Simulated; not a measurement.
# Competing defect configurations in cubic perovskite LiBaF3, charge −1

Calculated with an electronic-structure code (density functional theory, PAW, plane waves); no spin–orbit coupling unless a column names it. Supercell Ba7MgLi8F23, charge −1, a = 7.917 Å, b = 7.917 Å, c = 7.917 Å, α = 90.00°, β = 90.00°, γ = 90.00°, the single k point (¼, ¼, ¼). All starts hold the same atoms, so total energies compare directly. Each was relaxed with PBEsol in a fixed cell; other functionals are single points on PBEsol atoms.

Starts (places in fractions of the cell):
- start 1: Mg started on a Ba site and a F vacancy, 2.80 Å apart at the start at (0.500, 0.500, 0.500; 0.250, 0.250, 0.500)
- start 2: Mg started on a Ba site and a F vacancy, 4.85 Å apart at the start at (0.500, 0.500, 0.500; 0.250, 0.250, 0.000)

Task: Which start is likely to end lowest, and by about how much?

Result: PBEsol: start 1, by 0.88 eV over the next; r²SCAN: start 1, by 1.17 eV over the next.

| start | PBEsol energy above the lowest (eV) | r²SCAN energy above the lowest (eV) | moment (μB, PBEsol) | nearest atoms at the end (Å) |
| --- | --- | --- | --- | --- |
| start 1 | 0.00 | 0.00 | 0 (no spin) | F 2.07, F 2.12, F 2.81, Li 2.82 |
| start 2 | 0.88 | 1.17 | 0 (no spin) | F 2.76, F 2.83, F 2.83, F 2.88 |

The functionals agree on the lowest. By r²SCAN the Boltzmann weight of the second against the lowest is about 1e-06 at 1000 K, before site counts and vibrations. By r²SCAN, against the pair started farthest apart (start 2), the nearest (start 1) lies 1.17 eV lower; the far pair isn't yet free of its partner and images.

Nearest atoms count from the first placed atom, else from the first vacant site. Each end is a point of small forces, not tested as a minimum, and a lower structure may exist that no start reached. The ideal cubic host may itself distort, and open points of one kind can be equal by symmetry.

Wall time of the runs with 39 atoms in the input: r2SCAN single point (2 runs), 12 to 13 s each; PBEsol relaxation (2 runs), 30 to 49 s each. They ran on 7 threads of Arm Neoverse V2. Launch command: `dft run in.yaml --threads 7 --pin off --max-ram 13300MiB --runs-dir r --events-out ev --progress --plain`. The times give a sense of scale, and aren't a controlled comparison. The machines were shared, so the times are rough. The program was a development build.
